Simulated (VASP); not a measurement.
# A VASP study of SnSe (optB86b-vdW): structure first, properties next, part 2 of 9

How well does optB86b-vdW reproduce what experiment finds for SnSe? The cell is relaxed first, and properties follow on it. Left out of this account: 1 further run (relaxation: it shows nothing beyond the runs told). The start is a computed cell from the Materials Project.

VASP 6.6.1, plane waves and PAW; the level of theory is named at each step.

So far, gap on the k-mesh (eV): step 2 (full relaxation (optB86b-vdW)) 0.571.

### 3. Second relaxation

Level of this step: optB86b-vdW; plane waves and PAW (Sn_d, Se) (VASP).

A relaxation keeps the plane waves of the cell it began with, so it is repeated from the new cell, on a basis made for it.

Contents of INCAR:

```
SYSTEM = SnSe
PREC = Accurate
ENCUT = 400
EDIFF = 1E-06
NELM = 100
ISMEAR = 0
SIGMA = 0.05
LREAL = .FALSE.
ALGO = Normal
GGA = MK
AGGAC = 0
LUSE_VDW = .TRUE.
PARAM1 = 0.1234
PARAM2 = 1
LASPH = .TRUE.
NBANDS = 49
LORBIT = 11
LWAVE = .FALSE.
LCHARG = .FALSE.
KPAR = 4
IBRION = 2
NSW = 60
ISIF = 3
EDIFFG = -0.01
```

Contents of POSCAR:

```
SnSe
1.0
   11.6436649199      0.0000000000      0.0000000000
    0.0000000000      4.1767019563      0.0000000000
    0.0000000000      0.0000000000      4.4661167902
Sn Se
4 4
Direct
    0.6184713294      0.7500000000      0.3926228120
    0.8815286706      0.2500000000      0.8926228120
    0.3815286706      0.2500000000      0.6073771880
    0.1184713294      0.7500000000      0.1073771880
    0.1445454363      0.2500000000      0.5256673465
    0.6445454363      0.2500000000      0.9743326535
    0.3554545637      0.7500000000      0.0256673465
    0.8554545637      0.7500000000      0.4743326535
```

Contents of KPOINTS:

```
Automatic mesh
0
Gamma
2 6 5
0 0 0
```

The projector-augmented-wave data sets are Sn_d and Se (PBE family, release 64).

Run with:

```bash
$ mpirun -np 4 vasp_std
```

Output:

```text
[banner, memory and clock lines left out]
running    4 mpi-ranks, on    1 nodes
 distrk:  each k-point on    1 cores,    4 groups
 distr:  one band on    1 cores,    1 groups

 POSCAR found type information on POSCAR SnSe
 POSCAR found :  2 types and       8 ions
 [... a notice as in an earlier step ...]

 [... a notice as in an earlier step ...]

 LDA part: xc-table for (Slater+PW92), standard interpolation
 POSCAR, INCAR and KPOINTS ok, starting setup
 FFT: planning ... GRIDC
 FFT: planning ... GRID_SOFT
 FFT: planning ... GRID
 WAVECAR not read
 entering main loop
       N       E                     dE             d eps       ncg     rms          rms(c)
DAV:   1     0.808497908427E+03    0.80850E+03   -0.32028E+04  2520   0.178E+03
DAV:   2     0.115991208842E+03   -0.69251E+03   -0.67095E+03  2376   0.526E+02
DAV:   3    -0.730028760884E+01   -0.12329E+03   -0.11829E+03  2866   0.188E+02
DAV:   4    -0.148478742109E+02   -0.75476E+01   -0.74348E+01  2757   0.483E+01
DAV:   5    -0.151042105047E+02   -0.25634E+00   -0.25579E+00  2853   0.933E+00    0.611E+00
DAV:   6    -0.143350416719E+02    0.76917E+00   -0.15143E+00  3220   0.582E+00    0.379E+00
DAV:   7    -0.143392874075E+02   -0.42457E-02   -0.54860E-01  2985   0.251E+00    0.156E+00
DAV:   8    -0.143403960824E+02   -0.11087E-02   -0.45703E-02  3080   0.140E+00    0.334E-01
DAV:   9    -0.143409333608E+02   -0.53728E-03   -0.66056E-03  2900   0.527E-01    0.110E-01
DAV:  10    -0.143411052810E+02   -0.17192E-03   -0.78545E-04  2783   0.127E-01    0.590E-02
DAV:  11    -0.143411771877E+02   -0.71907E-04   -0.20729E-04  3215   0.807E-02    0.172E-02
DAV:  12    -0.143411676931E+02    0.94946E-05   -0.31117E-05  2929   0.279E-02    0.578E-03
DAV:  13    -0.143411684202E+02   -0.72716E-06   -0.43993E-06  2207   0.102E-02
   1 F= -.14341168E+02 E0= -.14341168E+02  d E =-.143412E+02
 curvature:   0.00 expect dE= 0.000E+00 dE for cont linesearch  0.000E+00
 trial: gam= 0.00000 g(F)=  0.286E-04 g(S)=  0.812E-04 ort = 0.000E+00 (trialstep = 0.100E+01)
 search vector abs. value=  0.110E-03
 bond charge predicted
       N       E                     dE             d eps       ncg     rms          rms(c)
DAV:   1    -0.143417075019E+02   -0.53981E-03   -0.17268E-02  3015   0.102E+00    0.132E-01
DAV:   2    -0.143413423286E+02    0.36517E-03   -0.12977E-03  3061   0.356E-01    0.613E-02
DAV:   3    -0.143412338590E+02    0.10847E-03   -0.39312E-04  3080   0.172E-01    0.171E-02
DAV:   4    -0.143412341639E+02   -0.30485E-06   -0.51637E-05  2703   0.527E-02    0.738E-03
DAV:   5    -0.143412341795E+02   -0.15651E-07   -0.31649E-06  2073   0.136E-02
   2 F= -.14341234E+02 E0= -.14341234E+02  d E =-.657593E-04
 trial-energy change:   -0.000066  1 .order   -0.000074   -0.000110   -0.000038
 step:   1.5331(harm=  1.5331)  dis= 0.00054  next Energy=   -14.341253 (dE=-0.842E-04)
 reached required accuracy - stopping structural energy minimisation
```

The job ended after 1.7 min (4 MPI ranks of Intel Xeon 6975P-C (Granite Rapids), shared host; peak memory 2.7 GiB).

OUTCAR, selected parts (step 3):

```text
  LATTYP: Found a simple orthorhombic cell.
 ALAT       =     4.1767019563
 B/A-ratio  =     1.0692926709
 C/A-ratio  =     2.7877653330

 Found     24 irreducible k-points:

   dimension x,y,z NGX =    80 NGY =   28 NGZ =   30
   dimension x,y,z NGXF=   160 NGYF=   56 NGZF=   60

   ENCUT  =  400.0 eV  29.40 Ry    5.42 a.u.  18.99  6.81  7.28*2*pi/ulx,y,z

   NELECT =      80.0000    total number of electrons

 E-fermi :   5.4087

 k-point     1 :       0.0000    0.0000    0.0000
  band No.  band energies     occupation
    ...
     36       3.3517      2.00000
     37       3.6460      2.00000
     38       3.9258      2.00000
     39       4.5084      2.00000
     40       4.6625      2.00000
     41       5.8050      0.00000
     42       8.0232      0.00000
     43       8.2581      0.00000
     44       8.2778      0.00000
     45       8.4495      0.00000
    ...

 k-point     2 :       0.5000    0.0000    0.0000
  band No.  band energies     occupation
    ...
     36       3.1056      2.00000
     37       3.3829      2.00000
     38       3.3829      2.00000
     39       4.6465      2.00000
     40       4.6465      2.00000
     41       7.6733      0.00000
     42       7.6733      0.00000
     43       7.9032      0.00000
     44       7.9032      0.00000
     45       8.9270      0.00000
    ...

Total vdW correction in eV:     13.7641600

  Total        0.0187274      0.0769937     -0.0204728      0.0000000      0.0000000      0.0000000
  in kB        0.1382565      0.5684116     -0.1511418      0.0000000      0.0000000      0.0000000
  external PRESSURE =       0.1851754 kB  Pullay stress =       0.0000000 kB

  energy-cutoff  :      400.00
  volume of cell :      217.02
      direct lattice vectors                 reciprocal lattice vectors
    11.639371440  0.000000000  0.000000000     0.085915292  0.000000000  0.000000000
     0.000000000  4.177284564 -0.000000000     0.000000000  0.239389964  0.000000000
     0.000000000  0.000000000  4.463535624     0.000000000  0.000000000  0.224037643

 POSITION                                       TOTAL-FORCE (eV/Angst)
 -----------------------------------------------------------------------------------
      7.19892      3.13296      1.75276         0.000356      0.000000      0.008509
     10.26014      1.04432      3.98453        -0.000356     -0.000000      0.008509
      4.44045      1.04432      2.71078        -0.000356     -0.000000     -0.008509
      1.37923      3.13296      0.47901         0.000356      0.000000     -0.008509
      1.68219      1.04432      2.34598        -0.007312      0.000000     -0.004235
      7.50187      1.04432      4.34932        -0.007312      0.000000      0.004235
      4.13750      3.13296      0.11421         0.007312     -0.000000     -0.004235
      9.95718      3.13296      2.11756         0.007312      0.000000      0.004235
 -----------------------------------------------------------------------------------
    total drift:                               -0.000000      0.000000     -0.000000

  FREE ENERGIE OF THE ION-ELECTRON SYSTEM (eV)
  ---------------------------------------------------
  free  energy   TOTEN  =       -14.3412341795 eV

  energy  without entropy=      -14.3412341795  energy(sigma->0) =      -14.34123418

Total vdW correction in eV:     13.7642774

 total charge
# of ion       s       p       d       tot
------------------------------------------
    1        1.346   0.742   9.992  12.081
    2        1.346   0.742   9.992  12.081
    3        1.346   0.742   9.992  12.081
    4        1.346   0.742   9.992  12.081
    5        1.475   2.319   0.023   3.817
    6        1.475   2.319   0.023   3.817
    7        1.475   2.319   0.023   3.817
    8        1.475   2.319   0.023   3.817
--------------------------------------------------
tot         11.285  12.244  40.061  63.590

[... 5 parts as in an earlier step ...]

[... 6 further parts left out ...]
```

Little changed from the start: no atom moved by 0.005 Å and no cell edge by 0.1 %.

This step gave:

```yaml
fermi_energy: 5.409 eV
pressure: 0.01852 GPa
scf_cycles_over_all_ionic_steps: 18
gap_on_the_k_mesh: 0.5730 eV
least_direct_gap_on_the_k_mesh: 0.7190 eV
```

It ends with a largest force of 0.009 eV/Å and a pressure of 0.02 GPa. The volume moved by only 0.08 %, so the volume is settled.

### 4. Density, ELF and potential (optB86b-vdW)

A single point on the relaxed cell gives a clean self-consistent state, with density, ELF and potential written out.

Edit INCAR of step 3 so:

```diff
@@ -18,7 +18,5 @@
 LWAVE = .FALSE.
-LCHARG = .FALSE.
-KPAR = 4
-IBRION = 2
-NSW = 60
-ISIF = 3
-EDIFFG = -0.01
+LCHARG = .TRUE.
+ISIF = 2
+LELF = .TRUE.
+LVHAR = .TRUE.
```

Contents of POSCAR:

```
SnSe
1.0
   11.6393714403      0.0000000000      0.0000000000
    0.0000000000      4.1772845642      0.0000000000
    0.0000000000      0.0000000000      4.4635356242
Sn Se
4 4
Direct
    0.6184972477      0.7500000000      0.3926841199
    0.8815027523      0.2500000000      0.8926841199
    0.3815027523      0.2500000000      0.6073158801
    0.1184972477      0.7500000000      0.1073158801
    0.1445256170      0.2500000000      0.5255879173
    0.6445256170      0.2500000000      0.9744120827
    0.3554743830      0.7500000000      0.0255879173
    0.8554743830      0.7500000000      0.4744120827
```

KPOINTS is that of step 3.

Run with:

```bash
$ mpirun -np 4 vasp_std
```

Output:

```text
[banner, memory and clock lines left out]
running    4 mpi-ranks, on    1 nodes
 distrk:  each k-point on    4 cores,    1 groups
 distr:  one band on    1 cores,    4 groups

 POSCAR found type information on POSCAR SnSe
 POSCAR found :  2 types and       8 ions
 [... a notice as in an earlier step ...]

 [... a notice as in an earlier step ...]

 LDA part: xc-table for (Slater+PW92), standard interpolation
|                                                                             |
|           W    W    AA    RRRRR   N    N  II  N    N   GGGG   !!!           |
|           W    W   A  A   R    R  NN   N  II  NN   N  G    G  !!!           |
|           W    W  A    A  R    R  N N  N  II  N N  N  G       !!!           |
|           W WW W  AAAAAA  RRRRR   N  N N  II  N  N N  G  GGG   !            |
|           WW  WW  A    A  R   R   N   NN  II  N   NN  G    G                |
|           W    W  A    A  R    R  N    N  II  N    N   GGGG   !!!           |
|                                                                             |
|     The number of bands has been changed from the values supplied in        |
|     The orbitals not found in the WAVECAR file will be initialized with     |
|     random numbers, which is usually adequate. For correlated               |
|     calculations, however, you should redo the groundstate calculation.     |
|     I found NBANDS = 49. Now, NBANDS = 52.                                  |
|                                                                             |

 POSCAR, INCAR and KPOINTS ok, starting setup
 FFT: planning ... GRIDC
 FFT: planning ... GRID_SOFT
 FFT: planning ... GRID
 WAVECAR not read
 entering main loop
       N       E                     dE             d eps       ncg     rms          rms(c)
DAV:   1     0.804140993056E+03    0.80414E+03   -0.31748E+04  2652   0.169E+03
DAV:   2     0.118767065340E+03   -0.68537E+03   -0.66096E+03  2512   0.494E+02
DAV:   3    -0.650149953603E+01   -0.12527E+03   -0.11918E+03  3012   0.181E+02
DAV:   4    -0.148530433855E+02   -0.83515E+01   -0.82163E+01  2924   0.484E+01
DAV:   5    -0.151015400786E+02   -0.24850E+00   -0.24749E+00  2868   0.891E+00    0.613E+00
DAV:   6    -0.143339207290E+02    0.76762E+00   -0.11156E+00  3352   0.553E+00    0.378E+00
DAV:   7    -0.143394485418E+02   -0.55278E-02   -0.52833E-01  3144   0.240E+00    0.157E+00
DAV:   8    -0.143403427335E+02   -0.89419E-03   -0.39609E-02  3152   0.134E+00    0.362E-01
DAV:   9    -0.143409103825E+02   -0.56765E-03   -0.60957E-03  2952   0.508E-01    0.115E-01
DAV:  10    -0.143410970230E+02   -0.18664E-03   -0.93573E-04  2892   0.133E-01    0.590E-02
DAV:  11    -0.143411683879E+02   -0.71365E-04   -0.18689E-04  3120   0.804E-02    0.188E-02
DAV:  12    -0.143411591922E+02    0.91957E-05   -0.21789E-05  2856   0.255E-02    0.702E-03
DAV:  13    -0.143411595319E+02   -0.33973E-06   -0.52564E-06  2280   0.887E-03
   1 F= -.14341160E+02 E0= -.14341160E+02  d E =-.117835E-16
```

The job ended after 34 s (4 MPI ranks; peak memory 1.3 GiB; 1.9 min of CPU time).

Parts of OUTCAR (step 4):

```text
  LATTYP: Found a simple orthorhombic cell.
 ALAT       =     4.1772845642
 B/A-ratio  =     1.0685256308
 C/A-ratio  =     2.7863487061

 Found     24 irreducible k-points:

   k-points           NKPTS =     24   k-points in BZ     NKDIM =     24   number of bands    NBANDS=     52

   ENCUT  =  400.0 eV  29.40 Ry    5.42 a.u.  18.98  6.81  7.28*2*pi/ulx,y,z

   NELECT =      80.0000    total number of electrons

 E-fermi :   5.4086

 k-point     1 :       0.0000    0.0000    0.0000
  band No.  band energies     occupation
    ...
     36       3.3516      2.00000
     37       3.6458      2.00000
     38       3.9257      2.00000
     39       4.5083      2.00000
     40       4.6624      2.00000
     41       5.8050      0.00000
     42       8.0231      0.00000
     43       8.2580      0.00000
     44       8.2776      0.00000
     45       8.4494      0.00000
    ...

 k-point     2 :       0.5000    0.0000    0.0000
  band No.  band energies     occupation
    ...
     36       3.1055      2.00000
     37       3.3827      2.00000
     38       3.3827      2.00000
     39       4.6463      2.00000
     40       4.6463      2.00000
     41       7.6732      0.00000
     42       7.6732      0.00000
     43       7.9031      0.00000
     44       7.9031      0.00000
     45       8.9270      0.00000
    ...

Total vdW correction in eV:     13.7642321

  Total        0.0124650      0.0641514     -0.0261895      0.0000000      0.0000000      0.0000000
  in kB        0.0920236      0.4736026     -0.1933461      0.0000000      0.0000000      0.0000000
  external PRESSURE =       0.1240934 kB  Pullay stress =       0.0000000 kB

  energy-cutoff  :      400.00
  volume of cell :      217.02
      direct lattice vectors                 reciprocal lattice vectors
    11.639371440  0.000000000  0.000000000     0.085915292  0.000000000  0.000000000
     0.000000000  4.177284564  0.000000000     0.000000000  0.239389964  0.000000000
     0.000000000  0.000000000  4.463535624     0.000000000  0.000000000  0.224037643

 POSITION                                       TOTAL-FORCE (eV/Angst)
 -----------------------------------------------------------------------------------
      7.19892      3.13296      1.75276         0.001503     -0.000000      0.009350
     10.26014      1.04432      3.98453        -0.001503      0.000000      0.009350
      4.44045      1.04432      2.71078        -0.001503      0.000000     -0.009350
      1.37923      3.13296      0.47901         0.001503     -0.000000     -0.009350
      1.68219      1.04432      2.34598        -0.007333      0.000000     -0.004190
      7.50187      1.04432      4.34932        -0.007333     -0.000000      0.004190
      4.13750      3.13296      0.11421         0.007333      0.000000     -0.004190
      9.95718      3.13296      2.11756         0.007333     -0.000000      0.004190
 -----------------------------------------------------------------------------------
    total drift:                                0.000000      0.000000     -0.000000

  FREE ENERGIE OF THE ION-ELECTRON SYSTEM (eV)
  ---------------------------------------------------
  free  energy   TOTEN  =       -14.3411595319 eV

  energy  without entropy=      -14.3411595319  energy(sigma->0) =      -14.34115953

Total vdW correction in eV:     13.7641330

 total charge
# of ion       s       p       d       tot
------------------------------------------
    1        1.346   0.742   9.992  12.080
    2        1.346   0.742   9.992  12.080
    3        1.346   0.742   9.992  12.080
    4        1.346   0.742   9.992  12.080
    5        1.475   2.319   0.023   3.817
    6        1.475   2.319   0.023   3.817
    7        1.475   2.319   0.023   3.817
    8        1.475   2.319   0.023   3.817
--------------------------------------------------
tot         11.285  12.244  40.061  63.590

[... 5 parts as in an earlier step ...]

[... 5 further parts left out ...]
```

This step gave:

```
SCF cycles                     : 13
bands                          : 52
pressure                       : 0.01241 GPa
least direct gap on the k-mesh : 0.7189 eV
```

Valence electrons inside each PAW sphere by angular momentum. Sphere charges, by row:

```
atom  s (e)  p (e)  d (e)  tot (e)
 Sn1  1.346  0.742  9.992    12.08
 Sn2  1.346  0.742  9.992    12.08
 Sn3  1.346  0.742  9.992    12.08
 Sn4  1.346  0.742  9.992    12.08
 Se5  1.475  2.319  0.023    3.817
 Se6  1.475  2.319  0.023    3.817
 Se7  1.475  2.319  0.023    3.817
 Se8  1.475  2.319  0.023    3.817
```

Electrostatic potential energy in the ac plane at fractional y = 0.250, with atoms of Sn and Se within 0.2 Å of it. With pseudopotentials it is smooth inside the atoms' cores, unlike the true potential.

Values in eV, 7 rows by 16 columns, each cell a mean:
```
  2   3   3   3   2  -1  -2   1   1 -28 -38 -24  -6 -66 -82 -28
  2  -1  -7   0  -1 -31 -48 -10   2  -3 -15  -3  -2 -42 -60 -14
  2 -23 -41 -20  -6 -65 -83 -28   2   3   3   3   2  -3  -6   0
  2 -30 -36 -26  -3 -41 -60 -13   2   3   3   4   4   3   3   3
  3  -7 -22  -4   2  -2  -5   1   3   3   2   3   4   3   3   4
  3   2   2   3   4   3   3   3   3  -3 -13  -2   2   0  -1   2
  2   3   3   4   4   3   3   4   2 -27 -40 -23  -2 -31 -47  -9
```
Columns run along a (11.6 Å; values clipped at the 3rd and 97th percentile), rows up along c (4.5 Å). Atoms in or near the plane, at fractional coordinates: Sn at (0.88, 0.89), Sn at (0.38, 0.61), Se at (0.14, 0.53), Se at (0.64, 0.97).

ELF in the ac plane at fractional y = 0.250, with atoms of Sn and Se within 0.2 Å of it. It is the smooth field of the valence electrons, not physical close to the nuclei.

Ten even steps from '0' (0.02) to '9' (0.89), each cell a mean:
```
410011000011111015998679954312255
311355421112333213899999843312145
225899863233334322589998632322344
158999985332113531257775211233432
279987997341223552012221001122211
389965898442124552000000000011000
279987897334445551000000000000000
147999885223455520012221000000000
014688752011233200145665200011110
001344320000000001478987521234442
200011000000000003799889743345555
410000000000000015998679853433455
```
Columns run along a (11.6 Å), rows up along c (4.5 Å). Atoms in or near the plane, at fractional coordinates: Sn at (0.88, 0.89), Sn at (0.38, 0.61), Se at (0.14, 0.53), Se at (0.64, 0.97).

Valence density in the ac plane at fractional y = 0.250, with atoms of Sn and Se within 0.2 Å of it. It is the smooth field of the valence electrons, not physical close to the nuclei.

Ten steps, logarithmic in the rise over the least value, from '0' (0 e/Å³) to '9' (10 e/Å³), each cell a mean:
```
100000000001110001343134333699863
100111100012222111244444323699863
111233221125664211133433212578742
113444432247997421112221111244321
123433443358997421000000000112110
124411443247986420000000000000000
023443442234664210000000000000000
012344331112222100001100000000000
001233211000110000012221000000000
000111100000000000123332110112110
000000000000000001244444221234321
100000000000000001343134323577642
```
Columns run along a (11.6 Å), rows up along c (4.5 Å). Atoms in or near the plane, at fractional coordinates: Sn at (0.88, 0.89), Sn at (0.38, 0.61), Se at (0.14, 0.53), Se at (0.64, 0.97).

In this run the pressure is 0.01 GPa, small enough to go on.

[end of part 2 of 9]

[Lines on the potential files, build, host, timing and source positions are cut from VASP's logs without a mark.]

[Logs are printed without paths, hosts, clocks, repeated set-up lines and the standing remarks that a program may print on its own settings, such as how far it seeks lower states.]

[Hosts, paths, dates, database ids (printed as entryN), source tags and the programs' standing remarks are cut or masked in the printed files.]

[A measured line is paired with the nearest computed mode of its activity, which favours agreement.]

[In band tables of VASP the shares of atoms and orbitals are scaled to a sum of 1 inside the atoms' spheres.]
